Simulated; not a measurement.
The calculation used DFT PBE, scalar-relativistic, plane waves, PAW. Settings: cutoff 420 eV, Γ-centred meshes spaced at most about 0.3 Å⁻¹ (2π included), Gaussian smearing. No spin polarisation in the final relaxations.

The zero of energy is the elements' standard structures at the same level; no fitted shifts are applied.

A relaxed structure of Al2Ga3As5 has 23.63 Å³/atom, −0.404 eV/atom against the elements, a gap of 0.73 eV on its mesh:

```cif
data_structure
_symmetry_space_group_name_H-M 'I-4m2'
_symmetry_Int_Tables_number 119
_cell_length_a 4.0582
_cell_length_b 4.0582
_cell_length_c 28.6932
_cell_angle_alpha 90.000
_cell_angle_beta 90.000
_cell_angle_gamma 90.000
_cell_volume 472.56
loop_
_atom_site_label
_atom_site_type_symbol
_atom_site_symmetry_multiplicity
_atom_site_Wyckoff_symbol
_atom_site_fract_x
_atom_site_fract_y
_atom_site_fract_z
_atom_site_occupancy
Al1 Al 4 e 0.50000 0.50000 0.40006 1
Ga1 Ga 2 b 0.50000 0.50000 0.00000 1
Ga2 Ga 4 e 0.50000 0.50000 0.19991 1
As1 As 4 f 0.50000 0.00000 0.44971 1
As2 As 4 f 0.00000 0.50000 0.14961 1
As3 As 2 d 0.50000 0.00000 0.25000 1
```

Question: Predict cell, energy and gap of Al2Ga3Sb5 with the same space group and Wyckoff sites.

Answer: Al2Ga3Sb5 has a = 4.398 Å, c = 31.085 Å: 30.07 Å³/atom, −0.166 eV/atom against the elements, a gap of 0.24 eV on its mesh. The volume per atom changes by +27.2 % and the formation energy by +0.237 eV/atom (from unrounded values). The gap narrows by 0.49 eV. Covalent radii: As 1.19 Å, Sb 1.39 Å; electronegativities 2.18 and 2.05. The cell follows the size of the atom. Al has 4 Sb at 2.69 Å; Ga on a site of symmetry -4m2 is surrounded by 4 Sb at 2.69 Å; Ga on a site of symmetry 2mm has 4 Sb at 2.69 Å; around Sb on a site of symmetry 2mm lie 2 Ga at 2.69 Å and 2 Al at 2.69 Å; 2 more sites not described.

```xyz
10
Lattice="-2.1991 2.1991 15.5423 2.1991 -2.1991 15.5423 2.1991 2.1991 -15.5423" Properties=species:S:1:pos:R:3 pbc="T T T"
Al    0.0000    0.0000   18.6522
Al    0.0000    0.0000   12.4324
Ga    0.0000    0.0000    0.0000
Ga    0.0000    0.0000    6.2222
Ga    0.0000    0.0000   24.8624
Sb    0.0000    2.1991    1.5540
Sb    2.1991    0.0000    4.6666
Sb    0.0000    2.1991    7.7712
Sb    2.1991    0.0000   10.8758
Sb    0.0000    2.1991   13.9883
```

The two cells were relaxed from separate starts that ended on the same group and sites; neither need be the stable form of its compound. These runs have no spin–orbit coupling, which can matter for Sb. Kohn–Sham gaps at this level usually fall short of measured ones. The missing spin–orbit coupling can work the other way here. The reference form of As is held partly by dispersion forces, which this level lacks.

Both compounds are ordered zinc-blende superlattices stacked along c, and replacing As with Sb expands the framework almost uniformly. The Al–Sb and Ga–Sb distances agree at 2.69 Å because Al and Ga have nearly equal tetrahedral radii, the filled 3d shell of Ga offsetting its extra shell. The cation order therefore causes little internal strain.

The gap falls from 0.73 to 0.24 eV, as expected down group 15. The Sb 5p states that form the valence-band top lie higher than As 4p, and the longer bonds weaken the bonding–antibonding splitting that keeps the cation-rich s-like conduction states high. Spin-orbit splitting of the valence top is larger for Sb, so including it would probably widen the contrast between the two compounds.

The less negative formation energy fits weaker, less polar bonds to Sb, though an uneven error in the elemental references may contribute. Negative values against the elements don't show whether either ordered phase resists separation into its binary compounds.

Time and hardware: of two of the runs behind this (PBE cell relaxation; inputs of 10 atoms), the shorter took 1.9 min of wall time and the longer 7.9 min, on 4 threads of Arm Neoverse V1. Launch command: `dft run input.yaml --threads 4 --pin off --max-ram 8192MiB --backend cpu --events-out ev --progress --plain --runs-dir out`. The hosts were shared, so the times are rough. The program was a development build.
